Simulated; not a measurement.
Input

```yaml
crystal:
  lattice:
    - [0.0, 2.0556305634, 2.0556305634]
    - [2.0556305634, 0.0, 2.0556305634]
    - [2.0556305634, 2.0556305634, 0.0]
  atoms:
    - { symbol: Al, position: [0.0, 0.0, 0.0] }
hamiltonian:
  xc: blyp
  pseudopotentials:
    kind: paw
    paw:
      Al: "pseudopotentials/Al.paw"
basis:
  ecutwfc: 420
  fft_grid_basis: typed
kpoints:
  mp_grid: { grid: [22, 22, 22], shift: [0, 0, 0] }
magnetization:
  spin_polarized: false
scf:
  occupations: { method: fermi_dirac, width: 0.1 }
output:
  stress: true
```

Terminal output

```
Engine: dft, x86_64-unknown-linux-gnu
Pseudopotentials: kind: paw
Pseudopotential: Al, paw, valence charge 3, recommended cutoff 420 eV (normal) 
Functional definition: BLYP
  parameter beta = 0.0042
  parameter a = 0.04918
  parameter b = 0.132
  parameter c = 0.2533
  parameter d = 0.349
  exchange = b88_x(beta = beta)
  correlation = lyp_c(a = a, b = b, c = c, d = d)
Crystal: 1 atoms, lattice volume = 17.373 Å³
Basis set: ecut = 420 eV, 331 PW (Γ), exchange–correlation on 40×40×40 points (8 copies of the dense FFT grid, shifted against one another)
Bands: 6, of which v1, the nominal top of the filled ones, is band 2 counted from 1 (1 counted from 0)
Symmetry: 48 space group operations
Space group: Fm-3m (ITA 225), of the structure as read, at distance tolerance 2.6e-5 Å
k-points: 328 of 10648
Non-local potential: Al, projectors of the file, l = 0: 2, l = 1: 2, l = 2: 1
PAW form: soft (Blöchl's): semilocal exchange-correlation on the pseudo side does not see the compensation charge
PAW frozen core: Al, regenerated for the run's functional, and the local potential with it (the file was generated under x = pbe(κ = 0.804, μ = 0.2195149727645171), c = pbe(β = 0.06672455060314922))
PAW one-centre angular grid: Al, 110 points (default); XC on 64 Gauss nodes
Initial density: superposition of atomic densities (neutral atoms: chi_scale 0, normalization atom), corrected by the library's trained network
Initial wavefunctions: pseudopotential atomic-orbital guess
Functional: x = b88, c = lyp
SCF iter   1: F=—  HF=-540.510259 eV  |F-HF|=—  |Δ(HF+E_count)|=         —  Δρ=4.72e-3  dr2=4.53e-3  ethr=1.77e-3  ⟨swp⟩=4.8  Hψ=17150  notcnv=0
SCF iter   2: F=—  HF=-540.509696 eV  |F-HF|=—  |Δ(HF+E_count)|=   5.63e-4  Δρ=2.27e-3  dr2=1.04e-3  ethr=1.51e-4  ⟨swp⟩=1.0  Hψ=4592  notcnv=0
SCF iter   3: F=—  HF=-540.509593 eV  |F-HF|=—  |Δ(HF+E_count)|=   1.04e-4  Δρ=7.62e-5  dr2=1.03e-6  ethr=3.48e-5  ⟨swp⟩=1.0  Hψ=1882  notcnv=0
SCF iter   4: F=—  HF=-540.509597 eV  |F-HF|=—  |Δ(HF+E_count)|=   4.53e-6  Δρ=6.49e-6  dr2=6.13e-9  ethr=3.43e-8  ⟨swp⟩=2.1  Hψ=2376  notcnv=0
iter 5 did not close the SCF: its close was put off for the readings that it lacked (scf_convergence_deferred on its scf_iter line)
SCF iter   5: F=-540.509597 eV  HF=-540.509597 eV  |F-HF|=2.31e-11  |Δ(HF+E_count)|=   2.29e-9  Δρ=2.97e-7  dr2=1.25e-11  ethr=2.04e-10  ⟨swp⟩=2.2  Hψ=2373  notcnv=0
SCF iter   6: F=-540.509597 eV  HF=-540.509597 eV  |F-HF|=0.00e0  |Δ(HF+E_count)|=  3.01e-11  Δρ=2.26e-8  dr2=4.41e-14  ethr=1.00e-12  ⟨swp⟩=1.0  Hψ=5288  notcnv=0
SCF 1 converged in 6 iterations: F = -540.509597 eV  dr2 = 4.41e-14
SCF converged after 6 iterations
Free energy (F): -540.509597 eV
Harris-Foulkes:  -540.509597 eV  (|F-HF|=0.00e0)
Internal energy: -540.496799 eV  (E = F + TS)
E sigma→0 (E₀):  -540.503198 eV
Entropy (-TS):   -0.012798 eV (-12.798 meV/atom)
Fermi energy:    7.858569 eV
--- Per-component energies (eV) ---
  E_band       = 10.832954
  E_kinetic    = 22.076323
  E_local      = 8.470350  (includes V_loc(G=0)·N_el)
  E_nonlocal   = 11.008680
  E_hartree    = 0.110526
  E_xc         = -38.119165
  E_vxc        = -26.970894  (∫ρ·V_xc dr)
  E_paw        = -471.792655  (= ΣΔE_a)
  E_vpaw       = -3.972556  (= ΣTr[D̂ρ^β])
  E_aug_tail   = -0.000003  (compensation charges beyond the density's cutoff)
  E_ewald      = -72.262923
  E_core_change = 0.012067  (= ΣΔE_core)
  E_smearing   = -0.012798  (= −TS)
  E_closure    = 0.000000  (closes the sum)
  Σ components = -540.509597   (vs F -540.509597, Δ=0.00e0)
--- Stress (GPa, compression-positive) ---
        0.084151      -0.000000      -0.000000
       -0.000000       0.084151       0.000000
       -0.000000       0.000000       0.084151
  P = ⅓ Tr σ = 0.0842 GPa (0.842 kbar)
```

Time and hardware: the BLYP equation of state behind this took 3.3 s (wall time) on one thread (processor not recorded). The program was a development build.
